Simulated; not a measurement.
# Two states of BaCrF$_{6}$

```
Ba F Cr
1.0
     3.56663    2.07150    2.51464
    -3.63969    2.25982    2.45970
     0.12656   -4.31545    2.47306
Ba F Cr
1 6 1
Cartesian
  0.1281 -0.0309 3.9072
  -2.2841 1.3387 3.4250
  0.0439 -2.7778 3.4797
  2.3304 1.3712 3.5278
  2.5445 -1.6639 3.8292
  -2.2589 -1.3911 3.8058
  0.0187 2.7728 3.8249
  0.0083 0.0271 7.3881
```

Single point with r2SCAN. Cutoff 500 eV, PAW datasets, 4×4×4 (shifted by 0.5, 0.5, 0.5 steps) k mesh, fermi-dirac filling (width 0.1 eV).

State A: Cr8 down (collinear spin). State B: no moments (no spin polarisation).

**Question.** Which state is lower, and how do they differ?

**Answer.** State A is lower by 205.4 meV an atom at zero smearing; in free energy at this smearing B lies +183.9 meV an atom from A.

```tsv
state	free energy (meV/atom)	largest moment in a small sphere (μB)	net moment (μB/cell)	gap on mesh (eV)	pressure (GPa)	largest force (eV/Å)
A	0.0	1.49	2.00	0.77	1.5	5.77
B	183.9	0.00	0.00	metal	1.0	5.84
```

Origin: a strained cell with displaced atoms, so it need not be a known compound. Caveats: an odd or shifted mesh can miss the band edges, so this level's true gap may be smaller; atoms or cell far from equilibrium; the Fermi level lies in a narrow band between gaps, which spin or distortion may split; the k mesh is coarse if the cell is a metal.

Time and hardware: of two timed runs behind this (inputs of 8 atoms), the shorter took 1.8 min of wall time and the longer 2.8 min, on one thread (processor not recorded). The program was a development build.
